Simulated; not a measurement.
# ZrSn2: reading a single point

```yaml
crystal:
  lattice:
    - [4.21835, 0.07434, -0.10990]
    - [1.96227, -8.12902, -0.11027]
    - [0.10907, -0.02778, -4.07017]
  atoms:
    - { symbol: Sn, position: [0.75623, 0.50354, 0.80555] }
    - { symbol: Sn, position: [0.26476, 0.49061, 0.30907] }
    - { symbol: Zr, position: [0.08512, 0.80685, 0.70887] }
    - { symbol: Zr, position: [0.90589, 0.24196, 0.27123] }
    - { symbol: Sn, position: [0.46187, 0.14039, 0.73216] }
    - { symbol: Sn, position: [0.59037, 0.89925, 0.29025] }
```

Level: PBEsol, no spin polarisation; 420 eV; 5×3×5 (shifted by 0.5, 0, 0 steps) mesh; fermi-dirac occupations (width 0.1 eV); the program, fixed geometry.

(1) What do density and ELF say about some of the short contacts?

(2) What does the stress say?

(3) Which atom feels the largest force, and which way?

(4) Is there a gap?

Origin: a known structure type with other elements, at an estimated volume, so it need not be a known compound. Caveats: the k mesh is coarse if the cell is a metal; atoms or cell far from equilibrium.

Answers

(1) Sn–Sn at 2.69 Å: least valence density 0.37 e/Å³ and ELF 0.40 there. Zr–Sn at 2.73 Å: least valence density 0.37 e/Å³ and ELF 0.40 there. Both are smooth PAW fields, read partly inside the augmentation spheres.

(2) The pressure is 2.0 GPa (compression positive), so with the atoms held at these fractions the cell would first expand; the forces are large, so a full relaxation may end otherwise. The principal stresses -1.6, 1.5, 6.2 GPa differ, so its shape would change too.

(3) The largest is on Sn6: 2.94 eV/Å, components (-0.86, 0.97, 2.64). It makes 148° with the line to a nearest neighbour, Sn5 at 2.68 Å, pointing away from it.

(4) It is a metal, with about 1.4 states/eV a cell as the mean within 0.25 eV of the Fermi level, mostly Zr d (55 %) and Sn p (32 %).

The run behind this (6 atoms in its input) took 25 s of wall time on one thread (processor not recorded). The command was `dft run input.yaml --threads 1 --pin off --max-ram 2560MiB --backend cpu --events-out ev --progress --plain --runs-dir out`. The program was a development build.
